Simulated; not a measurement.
**TiS (NiAs-type structure)**

**The experiment.** The Crystallography Open Database holds a cell as deposited of hexagonal TiS (space group P6_3/mmc), temperature not stated (1963): a, c = 3.300, 6.440 Å, 15.18 Å³/atom.

Method: PBEsol, scalar-relativistic; collinear spin; PAW, 420 eV, Γ-centred 12×12×6 mesh, 0.05 eV Gaussian smearing; PAW files: the program's generated set soft_2.

```cif
data_structure
_symmetry_space_group_name_H-M 'P6_3/mmc'
_symmetry_Int_Tables_number 194
_cell_length_a 3.2048
_cell_length_b 3.2048
_cell_length_c 6.4127
_cell_angle_alpha 90.000
_cell_angle_beta 90.000
_cell_angle_gamma 120.000
_cell_volume 57.04
loop_
_atom_site_label
_atom_site_type_symbol
_atom_site_symmetry_multiplicity
_atom_site_Wyckoff_symbol
_atom_site_fract_x
_atom_site_fract_y
_atom_site_fract_z
_atom_site_occupancy
Ti1 Ti 2 a 0.00000 0.00000 0.00000 1
S1 S 2 c 0.33333 0.66667 0.25000 1
```

The start was a prototype's sites filled with these elements; the Crystallography Open Database holds the compound in this structure.

Magnetic state: non-magnetic, site spin moments none.

The cell above was scaled in volume, and shape and atoms were relaxed at each volume within its symmetry. Energies are counted from the cell above.

The cell is relaxed to zero pressure at this level.

| V (Å³/atom) | ΔE (meV/atom) | P (GPa) |
| --- | --- | --- |
| 13.69 | 11.6 | 6.8 |
| 13.97 | 2.8 | 3.2 |
| 14.26 | 0.0 | 0.0 |
| 14.54 | ? | ? |
| 14.83 | 10.2 | -5.5 |

Fill in the withheld row.

ΔE (meV/atom): 2.6, P (GPa): -2.9.

What do the points give for the equilibrium volume, the bulk modulus and its pressure derivative (third-order Birch–Murnaghan)?

V0 = 14.26 Å³/atom, B0 = 152 GPa, B0′ = 4.4.

B0·V0 = 152.0 GPa × 14.26 Å³ = 13.53 eV/atom sets the scale: near the minimum ΔE ≈ ½ B0 V0 x², with x = V/V0 − 1, and a pressure of 1.5 GPa squeezes the volume by about 1 %. At the ends of the curve: x = −4.0 % predicts 10.8 meV/atom and the run gives 11.6; x = +4.0 % predicts 10.9 meV/atom and the run gives 10.2. Compression costs more and expansion less than the parabola says, since the crystal stiffens as it shrinks; B0′ measures that.

**Comparison.** The computed cell (3.205, 6.413 Å, 14.26 Å³/atom) differs from the database's by −6.1 % in volume, about −2.1 % in length. The axes miss by −2.9 %, −0.4 %. That is a large miss for PBEsol, or the entry is off.

The starting moments died out; a magnetic state reached from other starts isn't excluded. No antiparallel order was tried, and in such compounds it can hold moments and open a gap where a parallel start collapses. The run is a metal.

Cost: 5 of the runs behind this (inputs of 4 atoms) took 18 to 22 s of wall time each (median 22 s), on 4 threads (processor not recorded). The program was a development build.
